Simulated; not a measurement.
# NiTe2: a single-point run

The task is a single-point run on NiTe2. The structure is shown as the input types it. The cell is built on a prototype (3R-MoS2 type) and needn't be the phase found in nature.

Program: an electronic-structure code. Level of theory: density functional or hybrid calculation with the settings of its input, plane waves (as first typed). These are calculated values, not measurements.

1 further run of the same task is left out (it didn't finish).

### 1 The starting structure

It takes space group R3m (No. 160, trigonal). Conventional cell: a = 3.716 Å, b = 3.716 Å, c = 17.971 Å, α = 90.00°, β = 90.00°, γ = 120.00°. Around Ni (site symmetry 3m) lie 6 Te at 2.58 to 2.59 Å. Te (site symmetry 3m) has 3 Ni at 2.59 Å and 1 Te at 2.89 Å as nearest neighbours. Te (site symmetry 3m) is surrounded by 3 Ni at 2.58 Å and 1 Te at 2.89 Å.

Coordinates:

```xyz
3
Lattice="1.8579 1.0726 5.9905 -1.8579 1.0726 5.9905 0.0000 -2.1453 5.9905" Properties=species:S:1:pos:R:3 pbc="T T T"
Ni    0.0000    0.0000   -0.0071
Te    0.0000    0.0000    7.4380
Te    0.0000    0.0000    4.5500
```

### 2 The calculation

The input, input.yaml:

```yaml
crystal:
  lattice:
    - [1.8578570554, 1.072634271, 5.9904777872]
    - [-1.8578570554, 1.072634271, 5.9904777872]
    - [0.0, -2.1452685421, 5.9904777872]
  atoms:
    - { symbol: Ni, position: [-0.0003927541, -0.0003927541, -0.0003927541] }
    - { symbol: Te, position: [0.4138772176, 0.4138772176, 0.4138772176] }
    - { symbol: Te, position: [0.2531822031, 0.2531822031, 0.2531822031] }
kpoints:
  mp_grid: { grid: [6, 6, 6] }
hamiltonian:
  xc: pbe
scf:
  occupations: { method: fermi_dirac, width: 0.02 }
  n_extra_bands: 4
  max_iter: 88
output:
  forces: true
  stress: true
  eigenvalues: true
basis:
  ecutwfc: 160
```

Launch:

```bash
$ dft run input.yaml --threads 4 --pin off --max-ram 3686MiB --backend cpu --events-out ev --progress --plain --runs-dir out
```

What happens when this is run?

This run ends as converged, with warnings (cutoff below recommended). It gives a pressure of 23 GPa and a largest force of 2.9 eV/Å, which is large; a structure far from rest gives such values too, whatever the setting.

Look at the input: basis.ecutwfc is 160. With so few plane waves the basis is incomplete by a wide margin. The potentials' recommended cutoff is 420 eV.

To check: delete basis.ecutwfc (the default then holds).

Of two timed runs behind this (inputs of 3 atoms), the shorter took 1.6 s of wall time and the longer 4.1 s, on 4 threads (processor not recorded). Among them: PBE single point, 4.1 s. The program was a development build.
